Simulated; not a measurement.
Start of a relaxation of GeN:

```cif
data_structure
_symmetry_space_group_name_H-M 'P6_3/mmc'
_symmetry_Int_Tables_number 194
_cell_length_a 3.1000
_cell_length_b 3.1000
_cell_length_c 13.5000
_cell_angle_alpha 90.000
_cell_angle_beta 90.000
_cell_angle_gamma 120.000
_cell_volume 112.35
loop_
_atom_site_label
_atom_site_type_symbol
_atom_site_symmetry_multiplicity
_atom_site_Wyckoff_symbol
_atom_site_fract_x
_atom_site_fract_y
_atom_site_fract_z
_atom_site_occupancy
Ge1 Ge 4 f 0.33333 0.66667 0.34100 1
N1 N 4 f 0.66667 0.33333 0.38800 1
```

Theory: DFT PBE, scalar-relativistic, plane waves, PAW. Cutoff 420 eV, Gaussian smearing, Γ-centred meshes. Cell and atoms relax first on a coarse mesh, the cell is then made exact in the group found at 0.06 to 0.08 Å, and last on a converged mesh; the steps can't lower the symmetry of their start. No spin polarisation.

A guess keeps its type if space group and coordination stay and the shape of the cell changes little (axis ratios within about 15 %, angles within 6°); the volume may change.

**Question.** Does this structure survive the relaxation?

**Answer.** It keeps its type. The symmetry stays P6_3/mmc (No. 194). The volume per atom grows by 8.0 %, from 14.0 to 15.2 Å³. The shortest distance goes from 1.90 Å (Ge–N) to 1.89 Å (Ge–N). The ratio c/a of the conventional cell changes by a factor of 1.10. Counting neighbours within 15 % of an atom's shortest distance, the start has Ge 3, N 3 and the end Ge 3, N 3.

Formation energies are uncorrected and refer to the elements' standard structures at the same level (N₂ as a molecule).

**Question.** At what energy does it end?

**Answer.** +0.169 eV/atom. It can't be a ground state, since the elements alone are lower.

The last run used a 12×12×2 mesh (in the run's order of axes) for its 8-atom cell and Gaussian smearing of 0.02 eV. Weakly bound directions are ill-defined at this level, which has no dispersion term. A later test with randomly moved atoms came back to the same energy, though modes that don't fit the test's cell weren't probed. Another cell of the same search, in Pnnm, lies 93 meV/atom lower, so this cell isn't the stable form at this level.

Timing: 4 of the runs behind this (PBE cell relaxation; inputs of 8 atoms) took 17 s to 2.9 min of wall time each, on one thread of AMD EPYC 7R43 (Zen 3). Launch command: `dft run input.yaml --threads 1 --pin off --max-ram 2560MiB --backend cpu --events-out ev --progress --plain --runs-dir out`. The hosts were shared, so the times are rough. The program was a development build.
